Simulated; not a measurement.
Runs of the program on CuF2. The structure is monoclinic, space group C2/m (No. 12). The conventional cell has a = 5.188 Å, b = 3.180 Å, c = 3.658 Å, α = 90.00°, β = 90.04°, γ = 90.00°. Cu (site symmetry 2/m) is surrounded by 6 F at 1.93 to 2.14 Å. F (site symmetry m) has 3 Cu at 1.93 to 2.14 Å as nearest neighbours. The cell comes from a database or a generator and needn't be the stable form of this composition.

```csv
level,spin,U,fixed moment (μB),gap on the mesh (eV),pressure (GPa),moment (μB),largest force (eV/Å)
LDA+U,"collinear, random start",Cu d U = 3 eV,-,0.39,-4.6,1.00,1.85
LDA+U,"collinear, ferromagnetic start",Cu d U = 3 eV,-,0.39,-4.6,1.00,1.85
LDA+U,"collinear, program default start",Cu d U = 3 eV,-,0.39,-4.6,1.00,1.85
PBEsol+U,"collinear, ferromagnetic start",Cu d U = 8 eV,2,-,(a),2.00,0.37
LDA+U,off,Cu d U = 7 eV,-,none,(b),-,1.53
```

Alike in all rows: task single point; potentials or basis built-in PAW; cell as given; k mesh 7 × 7 × 5; cutoff (eV) 420; smearing gaussian 0.05 eV.

Estimate the missing entries.

(a) 19.3; (b) -3.5.

Caveats: the PAW data sets come from PBE, with cores solved anew for the run's functional, which leaves a small shift of forces and pressure; the magnetic or orbital state may not be the lowest (some runs); a cell with one magnetic atom can't hold antiferromagnetic order, which such compounds often take (some runs); odd divisions of the mesh miss points on the zone boundary, where band edges often lie, so the gap on the mesh can be too wide (some runs); forces of over 1 eV/Å show positions far from the minimum, so gaps and moduli don't describe the material at rest (some runs); the total moment is fixed, so each spin has its own Fermi level (some runs); the thresholds are loose for stress (some runs).

A k mesh can miss the band edges.

A gap of «none» marks a metal or a gap under the smearing width.

Wall time of the runs with 3 atoms in the input: LDA+U single point (4 runs), 2.9 to 5.1 s each; PBEsol+U single point, 17 s. They ran on 2 threads of AMD EPYC 7R43 (Zen 3). Launch command: `dft run input.yaml --threads 2 --pin off --max-ram 5632MiB --backend cpu --events-out ev --progress --plain --runs-dir out`. This isn't a like-for-like benchmark. The hosts were shared, and the program was a development build.
